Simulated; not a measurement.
This guess for Sn₃PbS₄ is about to be relaxed.

```
Sn Pb S
1.0
     4.20058    0.00000    0.00000
     0.00000    4.20058    0.00000
     0.00000    0.00000   11.88103
Sn Pb S
3 1 4
Direct
  0.00000 0.00000 0.75000
  0.50000 0.50000 0.00000
  0.00000 0.00000 0.25000
  0.50000 0.50000 0.50000
  0.00000 0.00000 0.00000
  0.50000 0.50000 0.25000
  0.00000 0.00000 0.50000
  0.50000 0.50000 0.75000
```

Theory: DFT PBE, scalar-relativistic, plane waves, PAW. Cutoff 420 eV, Gaussian smearing, Γ-centred meshes. Cell and atoms relax on a converged mesh. The steps can't lower the symmetry of their start. No spin polarisation.

A guess keeps its type if space group and coordination stay and the shape of the cell changes little (axis ratios within about 15 %, angles within 6°); the volume may change.

Problem. Will the relaxed cell still be of the starting type?

Solution. It keeps its type. The symmetry stays P4/mmm (No. 123). The volume per atom shrinks by 2.4 %, from 26.2 to 25.6 Å³. The shortest distance goes from 2.97 Å (Pb–S and Sn–S) to 2.89 Å (Sn–S). The ratio c/a of the conventional cell changes by a factor of 1.00. Counting neighbours within 15 % of an atom's shortest distance, the start has Pb 6, S 6, Sn 6 and the end Pb 6, S 6, Sn 6.

Formation energies are uncorrected and refer to the elements' standard structures at the same level. The references include grey tin.

Problem. At what energy does it end?

Solution. −0.443 eV/atom.

The last run used a 10×10×4 mesh (in the run's order of axes) for its 8-atom cell and Gaussian smearing of 0.10 eV. Spin–orbit coupling, which can matter for Pb, is left out. The reference form of S is held partly by dispersion forces, which this level lacks. A structure relaxed within its symmetry needn't be a true minimum. Another cell of Sn3PbS4 relaxed alike, in Cm, lies 18 meV/atom lower, so this cell isn't the stable form at this level.

Wall time of the runs with 8 atoms in the input, where recorded: PBE single point, 6.2 s; PBE cell relaxation (2 runs), 2.9 to 3 min each. They ran on one thread of Intel Xeon Platinum 8259CL (Skylake/Cascade Lake). Launch command: `dft run input.yaml --threads 1 --pin off --max-ram 2560MiB --backend cpu --events-out ev --progress --plain --runs-dir out`. Each time covers all that its run computed. The hosts were shared, so the times are rough. The program was a development build.
